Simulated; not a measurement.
**VO: relaxation**

The input file (plane waves):

```yaml
crystal:
  lattice:
    - [4.29954063, 2.14977032, 2.14977032]
    - [2.14977032, 4.29954063, 2.14977032]
    - [2.14977032, 2.14977032, 4.29954063]
  atoms:
    - { symbol: V, position: [0.0, 0.0, 0.0], spin: 2.3 }
    - { symbol: V, position: [0.5, 0.5, 0.5], spin: -2.3 }
    - { symbol: O, position: [0.25, 0.25, 0.25] }
    - { symbol: O, position: [0.75, 0.75, 0.75] }
kpoints:
  mp_grid: { grid: [7, 7, 7], shift: [0, 0, 0] }
magnetization:
  spin_polarized: true
scf:
  occupations: { method: fermi_dirac }
  n_extra_bands: 32
hamiltonian:
  pseudopotentials: { kind: paw }
  xc: r2scan
  hubbard:
    projectors: all-electron-ortho-atomic
    sites: [{ species: V, l: d, u_eff: 2.44 }]
basis:
  ecutwfc: 500
output:
  forces: true
  stress: true
  eigenvalues: true
relax:
  max_steps: 40
  cell: {}
```

Run with:

```bash
dft run input.yaml --threads 1 --pin off --max-ram 2560MiB --backend cpu --events-out ev --progress --plain --runs-dir out
```

Origin of the cell: a known structure type with other elements, at an estimated volume, so it need not be a known compound.

The smearing width isn't typed, so it takes its default of 0.1 eV.

Output (shortened):

```
SCF iter   1: F=—  HF=-6969.701061 eV  Δρ=9.70e-2  dr2=7.18e0  dr2_τ=1.14e-1  dr2_m=1.44e0  M=0.000 μB ∫|m|=5.926 μB  defer=551
SCF iter   2: F=—  HF=-6970.839618 eV  Δρ=4.01e-2  dr2=1.39e0  dr2_τ=3.33e-2  dr2_m=6.95e-2  M=0.000 μB ∫|m|=5.851 μB  defer=1011  κ⁻¹=1.0e0(r=1)
SCF iter   3: F=—  HF=-6971.809001 eV  Δρ=2.03e-2  dr2=2.34e-1  dr2_τ=8.72e-3  dr2_m=1.39e-2  M=0.000 μB ∫|m|=5.766 μB  defer=1015  κ⁻¹=4.4e-2(r=2)
SCF iter   4: F=—  HF=-6972.440270 eV  Δρ=8.26e-3  dr2=2.33e-2  dr2_τ=1.29e-3  dr2_m=3.18e-3  M=0.000 μB ∫|m|=5.727 μB  defer=1037  κ⁻¹=9.2e-4(r=3)
SCF iter   5: F=—  HF=-6972.741376 eV  Δρ=2.14e-3  dr2=8.88e-4  dr2_τ=1.79e-4  dr2_m=1.03e-3  M=0.000 μB ∫|m|=5.725 μB  defer=1041  κ⁻¹=1.6e-5(r=4)
SCF iter   6: F=—  HF=-6972.877210 eV  Δρ=1.09e-3  dr2=1.22e-3  dr2_τ=4.24e-5  dr2_m=1.26e-4  M=0.000 μB ∫|m|=5.717 μB  defer=1041  κ⁻¹=2.5e-6(r=5)
SCF iter   7: F=—  HF=-6972.949107 eV  Δρ=7.57e-4  dr2=3.34e-4  dr2_τ=5.62e-6  dr2_m=1.18e-4  M=0.000 μB ∫|m|=5.714 μB  defer=1041  κ⁻¹=1.6e-7(r=6)
SCF iter   8: F=—  HF=-6972.985597 eV  Δρ=2.69e-4  dr2=8.84e-6  dr2_τ=2.76e-6  dr2_m=2.18e-5  M=0.000 μB ∫|m|=5.709 μB  defer=1041  κ⁻¹=1.1e-7(r=7)
SCF iter   9: F=—  HF=-6973.004585 eV  Δρ=4.61e-4  dr2=1.82e-4  dr2_τ=3.50e-6  dr2_m=1.54e-5  M=0.000 μB ∫|m|=5.706 μB  defer=1041
SCF iter  10: F=—  HF=-6973.014476 eV  Δρ=3.69e-4  dr2=6.14e-5  dr2_τ=2.08e-6  dr2_m=2.06e-5  M=0.000 μB ∫|m|=5.705 μB  defer=1041  κ⁻¹=1.0e0(r=1)
[… 2 lines left out …]
SCF iter  13: F=—  HF=-6973.034602 eV  Δρ=5.54e-3  dr2=2.87e-2  dr2_τ=4.67e-4  dr2_m=3.68e-3  M=0.000 μB ∫|m|=5.684 μB  defer=1041
SCF iter  14: F=—  HF=-6973.025420 eV  Δρ=1.86e-3  dr2=2.05e-3  dr2_τ=1.38e-4  dr2_m=6.35e-4  M=0.000 μB ∫|m|=5.693 μB  defer=1041  κ⁻¹=1.0e0(r=1)
SCF iter  15: F=—  HF=-6973.025019 eV  Δρ=8.77e-4  dr2=2.90e-4  dr2_τ=1.51e-5  dr2_m=1.96e-4  M=0.000 μB ∫|m|=5.696 μB  defer=1041  κ⁻¹=4.0e-2(r=2)
SCF iter  16: F=—  HF=-6973.025034 eV  Δρ=3.41e-4  dr2=1.21e-5  dr2_τ=1.63e-6  dr2_m=3.40e-5  M=0.000 μB ∫|m|=5.697 μB  defer=1041  κ⁻¹=1.9e-3(r=3)
SCF iter  17: F=—  HF=-6973.025052 eV  Δρ=1.82e-4  dr2=3.60e-6  dr2_τ=4.87e-7  dr2_m=8.97e-6  M=0.000 μB ∫|m|=5.697 μB  defer=1041  κ⁻¹=2.0e-4(r=4)
SCF iter  18: F=—  HF=-6973.025059 eV  Δρ=1.45e-5  dr2=4.93e-8  dr2_τ=4.46e-9  dr2_m=4.23e-8  M=0.000 μB ∫|m|=5.697 μB  defer=1041
SCF iter  19: F=—  HF=-6971.021532 eV  Δρ=5.63e-3  dr2=3.73e-2  dr2_τ=7.34e-4  dr2_m=2.78e-3  M=0.000 μB ∫|m|=5.797 μB  defer=1041
SCF iter  20: F=—  HF=-6973.025059 eV  Δρ=1.31e-5  dr2=4.72e-8  dr2_τ=3.44e-9  dr2_m=3.63e-8  M=0.000 μB ∫|m|=5.697 μB  defer=544
SCF iter  21: F=—  HF=-6973.025059 eV  Δρ=9.41e-6  dr2=2.16e-8  dr2_τ=1.48e-9  dr2_m=2.08e-8  M=0.000 μB ∫|m|=5.697 μB  defer=544  κ⁻¹=1.0e0(r=1)
SCF iter  22: F=-6973.025059 eV  HF=-6973.025059 eV  Δρ=1.99e-6  dr2=3.15e-10  dr2_τ=7.11e-11  dr2_m=1.23e-9  M=0.000 μB ∫|m|=5.697 μB
relax step   1: F+E_penalty+E_count = -6973.025059 eV  Δ(F+E_penalty+E_count) = +0.000e0 eV  max|allowed force component| = 0.0 eV/Å  Δτ_max = 0.0000 Å  P = +10.103 GPa  Ω = 39.741 Å³  (22 SC […]
relax step   2: F+E_penalty+E_count = -6973.147317 eV  Δ(F+E_penalty+E_count) = -1.223e-1 eV  max|allowed force component| = 0.0 eV/Å  Δτ_max = 0.0000 Å  P = +1.583 GPa  Ω = 40.993 Å³  energy […]
relax step   3: F+E_penalty+E_count = -6973.149635 eV  Δ(F+E_penalty+E_count) = -2.318e-3 eV  max|allowed force component| = 0.0 eV/Å  Δτ_max = 0.0000 Å  P = +0.555 GPa  Ω = 41.268 Å³  energy […]
relax step   4: F+E_penalty+E_count = -6973.149792 eV  Δ(F+E_penalty+E_count) = -1.568e-4 eV  max|allowed force component| = 0.0 eV/Å  Δτ_max = 0.0000 Å  P = +0.031 GPa  Ω = 41.401 Å³  energy […]
relax step   5: F+E_penalty+E_count = -6973.151579 eV  Δ(F+E_penalty+E_count) = -1.787e-3 eV  max|allowed force component| = 0.0 eV/Å  Δτ_max = 0.0000 Å  P = +0.024 GPa  Ω = 41.401 Å³  stress off target by 2.54e-2 GPa […]
SCF 1 converged in 16 iterations: F = -6973.151579 eV  dr2 = 1.79e-9
a single-point calculation of the run's input, under the relaxation's own `scf.mixing.negative_modes` where the relaxation goes by `scf.lower_state_search: light` itself or types `scf.max_ite […]
SCF converged after 8 iterations
Stability not checked: this state was not tested for a lower state beside it, because the mixer in use, unlike msr1, does not test its closes by its own steps (another_mixer; see scf.mixing.algorithm and scf.lower_state_search)
Magnetization: 0.0000 μB (19.0000 up, 19.0000 down)
Absolute magnetization: 5.6736 μB (∫|ρ↑−ρ↓|, with the PAW one-centre terms)
Spin contamination: 2.8426 ħ² per cell (⟨S²⟩ above its minimum at these occupations)
Per-site moments (μB) at R_I (Å): [(2.277645, 0.899907), (-2.277645, 0.899907), (9.874e-17, 0.899907), (-1.105e-16, 0.899907)]
Free energy (F): -6973.151579 eV
Harris-Foulkes:  -6973.151579 eV  (|F-HF|=2.38e-10)
Internal energy: -6973.151579 eV  (E = F + TS)
E sigma→0 (E₀):  -6973.151579 eV
Entropy (-TS):   -0.000000 eV (-0.000 meV/atom)
Fermi energy:    15.376354 eV
--- Per-component energies (eV) ---
  E_band       = -333.295002
  E_kinetic    = 1025.778460
  E_local      = -2423.386567  (includes V_loc(G=0)·N_el)
  E_nonlocal   = 20.254135
  E_hartree    = 1044.224585
  E_xc         = -398.907906
  E_vxc        = -577.104957  (∫ρ·V_xc dr)
  E_hubbard    = 1.544675  (on-site DFT+U / exact-exchange correction)
  E_vhub       = -5.696829  (the Hubbard potential's part of the band-sum identity)
  E_paw        = -2574.651516  (= ΣΔE_a)
  E_vpaw       = -499.396515  (= ΣTr[D̂ρ^β])
  E_aug_tail   = 0.002578  (compensation charges beyond the density's cutoff)
  E_vtau       = 37.805804  (kinetic-family band-sum trace: ∫τ·v_τ [+ j·A + Jᵃ·Aᵃ] dr)
  E_ewald      = -3667.414579
  E_core_change = -0.595444  (= ΣΔE_core)
  E_smearing   = -0.000000  (= −TS)
  Σ components = -6973.151579   (vs F -6973.151579, Δ=0.00e0)
--- Forces (eV/Å), atoms counted from 1 ---
  atom   1  V     -0.000000    -0.000000     0.000000
  atom   2  V      0.000000     0.000000     0.000000
  atom   3  O     -0.000000    -0.000000    -0.000000
  atom   4  O      0.000000     0.000000     0.000000
  max |Σ_I F_I| component: 0.0 eV/Å
--- Stress (GPa, compression-positive) ---
        0.023994      -0.001402      -0.001402
       -0.001402       0.023994      -0.001402
       -0.001402      -0.001402       0.023994
  P = ⅓ Tr σ = 0.0240 GPa (0.240 kbar)
--- Relaxed structure (4 steps of the walk, 4 accepted, 1 SCFs on fresh bases) ---
  F+E_penalty+E_count = -6973.151579 eV   max|allowed force component| = 0.0 eV/Å   (the final SCF, on the basis selected at the relaxed cell)
  cell:  # Å, volume = 41.4015 Å³
    - [4.261487, 2.031311, 2.031311]
    - [2.031311, 4.261487, 2.031311]
    - [2.031311, 2.031311, 4.261487]
  atoms:
    - { symbol: V, position: [0.0, 0.0, 0.0] }
    - { symbol: V, position: [0.5, 0.5, 0.5] }
    - { symbol: O, position: [0.25, 0.25, 0.250000] }
    - { symbol: O, position: [0.75, 0.75, 0.750000] }
```

Caveats: one start, so the magnetic state may not be the lowest; the end state was compared with a single point and may differ; the relaxation held the start's symmetry, so the end may be a saddle point.

Time: 97 s on 1 thread of Arm Neoverse V2, on a shared host, peak memory 0.66 GiB, from the program's own first density.
